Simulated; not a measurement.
Trial structure of BeZn2Te3, not yet relaxed:

```
Be Zn Te
1.0
     4.04370    0.00000    0.00000
    -2.02185    3.50195    0.00000
     0.00000    0.00000    9.90501
Be Zn Te
1 2 3
Direct
  0.00000 0.00000 0.00000
  0.66667 0.33333 0.33333
  0.33333 0.66667 0.66667
  0.00000 0.00000 0.25000
  0.66667 0.33333 0.58333
  0.33333 0.66667 0.91667
```

These are results of DFT PBE, scalar-relativistic, plane waves, PAW, not measurements. Settings: cutoff 420 eV, Γ-centred mesh 6×6×2 on the computed 6-atom cell, Gaussian smearing of 0.10 eV; no spin polarisation.

Formation energies are uncorrected and refer to the elements' standard structures at the same level.

Question: Estimate its pressure, forces and energy as it stands.

Answer: The pressure is 11.0 GPa (the mean over three directions, positive in compression), the largest force is 1.57 eV/Å, and the energy is −0.25 eV/atom against the elements. The shortest distance is 2.48 Å.

Question: How much does it gain on relaxing, and where does it end?

Answer: Relaxing gains about 0.15 eV/atom in 9 ionic steps and ends at −0.401 eV/atom on the finer mesh. The symmetry stays P3m1 (No. 156). The volume per atom grows by 16.4 %, from 23.4 to 27.2 Å³. The shortest distance goes from 2.48 Å (Be–Te and Zn–Te) to 2.45 Å (Be–Te). Conventional cell: a = 4.251 Å, c = 10.434 Å. Around Be lie 4 Te at 2.45–2.56 Å; Zn on its first site has 4 Te at 2.64–2.66 Å; Te on its first site has 1 Be at 2.45 Å and 3 Zn at 2.64 Å; 3 more sites not described.

The last run used a 6×6×4 mesh (in the run's order of axes) for its 6-atom cell and Gaussian smearing of 0.02 eV. Spin–orbit coupling, which can matter for Te, is left out. The reference form of Te is held partly by dispersion forces, which this level lacks. The relaxation can't lower the symmetry of the start. A structure relaxed within its symmetry needn't be a true minimum.

Wall times with 6 atoms in the input, where recorded: PBE single point, 15 s; PBE cell relaxation (2 runs), 1.7 to 2.5 min each. They ran on one thread of AMD EPYC (Zen 3). Launch command: `dft run input.yaml --threads 1 --pin off --max-ram 2560MiB --backend cpu --events-out ev --progress --plain --runs-dir out`. This isn't a like-for-like benchmark. The hosts were shared, so the times are rough. The program was a development build.
